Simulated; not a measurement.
A run on HfO2 in the anatase structure left the output below. The geometry is the PBEsol minimum.

Structure:
```xyz
6
Lattice="-1.9918 1.9918 5.2646 1.9918 -1.9918 5.2646 1.9918 1.9918 -5.2646" Properties=species:S:1:pos:R:3 pbc="T T T"
Hf    0.0000    1.9918    2.6323
Hf    0.0000    0.0000    0.0000
O     0.0000    1.9918    0.5055
O     0.0000    0.0000    8.4025
O     0.0000    0.0000    2.1268
O     0.0000    1.9918    4.7591
```

The output, standing remarks left out:
```
Functional definition: PBEsol
Crystal: 6 atoms, lattice volume = 83.542 Å³
Basis set: ecut = 420 eV, 1621 PW (Γ)
Bands: 46, of which v1, the nominal top of the filled ones, is band 38 counted from 1 (37 counted from 0)
Symmetry: 16 space group operations
k-points: 260 of 512 (irreducible under 1 space group operation, time reversal used)
SCF 1 converged in 10 iterations: F = -33450.335994 eV  dr2 = 1.80e-11
SCF converged after 10 iterations
Free energy (F): -33450.335994 eV
Fermi energy:    9.944869 eV
--- Per-component energies (eV) ---
  E_band       = -268.802707
  E_kinetic    = 1541.896856
  E_local      = -14476.300430
  E_nonlocal   = -2280.400585
  E_hartree    = 6576.421415
  E_xc         = -885.670206
  E_vxc        = -904.367276
  E_paw        = -14224.561004
  E_vpaw       = 2697.515955
  E_ewald      = -9704.375241
  E_core_change = 2.643335
--- Band table (eV; the first three rows and the last of 260) ---
  k-point 0: bands = […, 8.3883, 9.2435, 9.5400, 9.5400, 9.6304, 9.6304, 14.3177, 15.2845, 15.6604, 17.0150, …]
  k-point 1: bands = […, 8.5869, 9.1206, 9.1471, 9.1872, 9.3783, 9.7613, 14.9087, 15.6724, 15.9186, 16.5530, …]
  k-point 2: bands = […, 8.1681, 8.1880, 8.7087, 9.1240, 9.5962, 9.8345, 15.5899, 15.9115, 16.0685, 16.3028, …]
  k-point 259: bands = […, 8.7297, 8.7297, 9.2047, 9.2047, 9.9449, 9.9449, 14.9260, 14.9260, 16.7624, 16.7624, …]
--- Phonons (Γ-DFPT): 5 representative perturbations + reference ---
  Γ frequencies (cm⁻¹): 0.00 0.00 0.00 112.82 112.82 152.89 152.89 219.70 259.94 259.94 362.86 477.95 477.95 492.84 525.68 547.20 645.42 645.42
  ε∞ (high-frequency dielectric tensor):
        4.222496     0.000000     0.000000
        0.000000     4.222496     0.000000
        0.000000     0.000000     4.117275
  ε⁰ (static dielectric tensor: ions relaxed, cell fixed):
       13.948732     0.000000     0.000000
        0.000000    13.948732     0.000000
        0.000000     0.000000    12.160140
  ε⁰ − ε∞ (ionic part):
        9.726236     0.000000     0.000000
        0.000000     9.726236     0.000000
        0.000000     0.000000     8.042865
  Born effective charges Z* (e; rows j = field, columns β = displacement):
    site 0:
         5.22641    0.00000    0.00000
         0.00000    5.22641    0.00000
         0.00000    0.00000    4.93887
    site 1:
         5.22641    0.00000    0.00000
         0.00000    5.22641    0.00000
         0.00000    0.00000    4.93887
    site 2:
        -1.00574    0.00000    0.00000
         0.00000   -4.22067    0.00000
         0.00000    0.00000   -2.46944
    site 3:
        -4.22067    0.00000    0.00000
         0.00000   -1.00574    0.00000
         0.00000    0.00000   -2.46944
    site 4:
        -1.00574    0.00000    0.00000
         0.00000   -4.22067    0.00000
         0.00000    0.00000   -2.46944
    site 5:
        -4.22067    0.00000    0.00000
         0.00000   -1.00574    0.00000
         0.00000    0.00000   -2.46944
  optical modes at Γ without the LO–TO term, one row a degenerate level:
      ω (cm⁻¹)  modes    IR ((D/Å)²/amu)
        112.82      2             0.0000
        152.89      2             0.0000
        219.70      1             0.0000
        259.94      2            21.5663
        362.86      1            41.4801
        477.95      2           101.1436
        492.84      1             0.0000
        525.68      1             0.0000
        547.20      1             0.0000
        645.42      2             0.0000
  optical modes at Γ + LO–TO along q̂ = [1.0000, 0.0000, 0.0000]:
      ω (cm⁻¹)  modes    IR ((D/Å)²/amu)
        112.82      2             0.0000
        152.89      2             0.0000
        219.70      1             0.0000
        259.94      1            10.7831
        296.78      1             0.9701
        362.86      1            41.4801
        477.95      1            50.5718
        492.84      1             0.0000
        525.68      1             0.0000
        547.20      1             0.0000
        645.42      2             0.0000
        760.85      1            60.3848
  optical modes at Γ + LO–TO along q̂ = [0.0000, 1.0000, 0.0000]: as above
  optical modes at Γ + LO–TO along q̂ = [0.0000, 0.0000, 1.0000]:
      ω (cm⁻¹)  modes    IR ((D/Å)²/amu)
        112.82      2             0.0000
        152.89      2             0.0000
        219.70      1             0.0000
        259.94      2            21.5663
        477.95      2           101.1436
        492.84      1             0.0000
        525.68      1             0.0000
        547.20      1             0.0000
        623.60      1            41.4801
        645.42      2             0.0000
```

Task: Write the input file that gave this output.

Result:
```yaml
crystal:
  # lattice and atoms as above
kpoints:
  mp_grid: { grid: [8, 8, 8] }
hamiltonian:
  xc: pbesol
scf:
  occupations: { method: fixed }
phonons:
  method: dfpt
  dielectric: true
  qpoints: [[0, 0, 0]]
  rigid_motions: translations
```
Frequencies at Γ with ε∞ and Born charges come from phonons by dfpt with dielectric on. Keys that aren't typed take their defaults; thresholds and the kind of smearing can't be read off these lines.

Task: It ran on 1 × NVIDIA H100 80GB HBM3 with 2 threads of AMD EPYC 7R13 Processor (Zen 3), on a shared host, load about 2.9 per core. About how long did it take, and how much host memory at the peak?

Result: About 110 s, with a peak of 3.9 GiB.

No spin polarisation. The prototype was imposed, so other structures may be more stable.

No spin-orbit coupling is included; it can move band edges with weight on the heavy atoms by tenths of an eV.

For a response run the program warns that the ground state's bands aren't all converged, so ε∞ carries an extra error.
